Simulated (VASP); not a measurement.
# MgO: relaxation of the cell

MgO, Fm-3m (no. 225), 2 atoms in the cell. PBE; PAW potentials Mg, O (PBE set).

The cell is changed on purpose: volume scaled by 1.1.

What the run is for: cell; Relaxation passes: 3.

## Input

INCAR.step1:
```
SYSTEM = MgO
GGA = PE ; ISMEAR = 0
SIGMA = 0.03 ; LWAVE = .FALSE.
LCHARG = .FALSE. ; NSW = 80
PREC = Accurate ; LASPH = .TRUE.
LREAL = .FALSE. ; ALGO = Normal
EDIFF = 1E-7 ; NELM = 120
GGA_COMPAT = .FALSE. ; IBRION = 2
ISIF = 3 ; EDIFFG = -0.002
NELMIN = 4 ; ENCUT = 840
EFERMI = MIDGAP ; POTIM = 0.5
```

INCAR.step4, as INCAR.step1 but for:
```
- NSW = 80
- IBRION = 2
- ISIF = 3
- EDIFFG = -0.002
- NELMIN = 4
- POTIM = 0.5
+ ISIF = 2
```

KPOINTS:
```
Automatic mesh
0
Gamma
  11 11 11
  0 0 0
```

POSCAR.step1:
```
MgO
1.0
    0.0000000000      2.1646928398      2.1646928398
    2.1646928398      0.0000000000      2.1646928398
    2.1646928398      2.1646928398      0.0000000000
Mg O
1 1
Direct
    0.0000000000      0.0000000000      0.0000000000
    0.5000000000      0.5000000000      0.5000000000
```

Commands (each step's output is kept before the next begins):
```
cat potpaw_PBE.64/Mg/POTCAR potpaw_PBE.64/O/POTCAR > POTCAR
cp INCAR.step1 INCAR
cp POSCAR.step1 POSCAR
mpirun -np 1 vasp_std > vasp.out
cp CONTCAR POSCAR
mpirun -np 1 vasp_std > vasp.out
cp CONTCAR POSCAR
mpirun -np 1 vasp_std > vasp.out
cp CONTCAR POSCAR
cp INCAR.step4 INCAR
mpirun -np 1 vasp_std > vasp.out
```

## Result

- Volume (A^3): 19.151
- Pressure left (GPa): -0.02
- Ionic steps: 5
- SCF steps in all: 66

Ionic steps, the passes one after another, each with its plane waves set up anew:

| Step | Energy (eV) | Volume (A^3/atom) | Pressure (GPa) | SCF steps |
|---|---|---|---|---|
| 1 | -11.89106 | 10.1435 | -7.78 | 13 |
| 2 | -11.91802 | 9.4371 | 2.31 | 7 |
| 3 | -11.91999 | 9.5757 | 0.02 | 7 |
| 4 | -11.91953 | 9.5757 | -0.02 | 13 |
| 5 | -11.91953 | 9.5757 | -0.02 | 13 |

The volume after each pass is 9.5757, 9.5757, 9.5757 A^3/atom.

VASP 6.6.1 took 39 s on 1 core (Intel Xeon 6975P-C (Granite Rapids)), a shared host.
